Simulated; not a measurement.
Computed with an electronic-structure code, DFT PBE, scalar-relativistic, plane waves, PAW. Cutoff 420 eV, Γ-centred meshes of about 0.25 Å⁻¹ or finer for metals and 0.3 Å⁻¹ for insulators (2π included), Gaussian smearing. No spin polarisation.

All energies are static (0 K, no zero-point motion).

Two relaxed structures of Ga₂TeS₅:

A.

Space group Cmcm (No. 63). a = 5.120 Å, b = 12.291 Å, c = 12.063 Å, α = 90.00°, β = 90.00°, γ = 90.00°
```json
{"atom": "Ga", "site": "8f", "symmetry": "m..", "x": "0.0000", "y": "0.1546", "z": "0.5490"}
{"atom": "Te", "site": "4c", "symmetry": "m2m", "x": "0.5000", "y": "0.3024", "z": "0.7500"}
{"atom": "S", "site": "8f", "symmetry": "m..", "x": "0.5000", "y": "0.4540", "z": "0.6130"}
{"atom": "S", "site": "8f", "symmetry": "m..", "x": "0.0000", "y": "0.3218", "z": "0.4492"}
{"atom": "S", "site": "4c", "symmetry": "m2m", "x": "0.0000", "y": "0.2255", "z": "0.7500"}
```

B.

Space group I4/m (No. 87). a = 8.092 Å, b = 8.092 Å, c = 5.729 Å, α = 90.00°, β = 90.00°, γ = 90.00°
| atom | site | symmetry | x | y | z |
| --- | --- | --- | --- | --- | --- |
| Ga | 4d | -4.. | 0.0000 | 0.5000 | 0.2500 |
| Te | 2a | 4/m.. | 0.0000 | 0.0000 | 0.0000 |
| S | 8h | m.. | 0.1837 | 0.3730 | 0.5000 |
| S | 2b | 4/m.. | 0.0000 | 0.0000 | 0.5000 |

Question: Which form is favoured at zero pressure, and by what margin per atom?

Answer: B is lower, by 11 meV/atom. A has space group Cmcm (No. 63), 23.7 Å³/atom and a gap of 0.59 eV on its mesh; B has space group I4/m (No. 87), 23.4 Å³/atom and no gap. Counting S atoms around Ga and Te (those within 1.25 times the shortest such distance or 1.15 times the sum of covalent radii, 1.27 where that leaves under three; a plus sign parts nearer from farther groups), A has Ga 6, Te 2+4 and B has Ga 4, Te 6. Both come from trial cells of a structure search, whose lowest cell (P3m1, 25.1 Å³/atom) lies 147 meV/atom below the lower of the two.

The k mesh leaves some 4 meV/atom of noise in the energy of each metallic cell. These runs have no spin–orbit coupling, which can matter for Te. Kohn–Sham gaps at this level usually fall short of measured ones. The missing spin–orbit coupling can work the other way here. Cells relaxed within their symmetry can be saddle points. Some types were kept out of the candidates beforehand, so the set may lack a known form.

Run times: 3 of the runs behind this (PBE cell relaxation; inputs of 8 to 16 atoms) took 2.5 to 6.2 min of wall time each, on one thread of Intel Xeon Platinum 8488C (Sapphire Rapids). Launch command: `dft run input.yaml --threads 1 --pin off --max-ram 2560MiB --backend cpu --events-out ev --progress --plain --runs-dir out`. The hosts were shared, so the times are rough. The program was a development build.
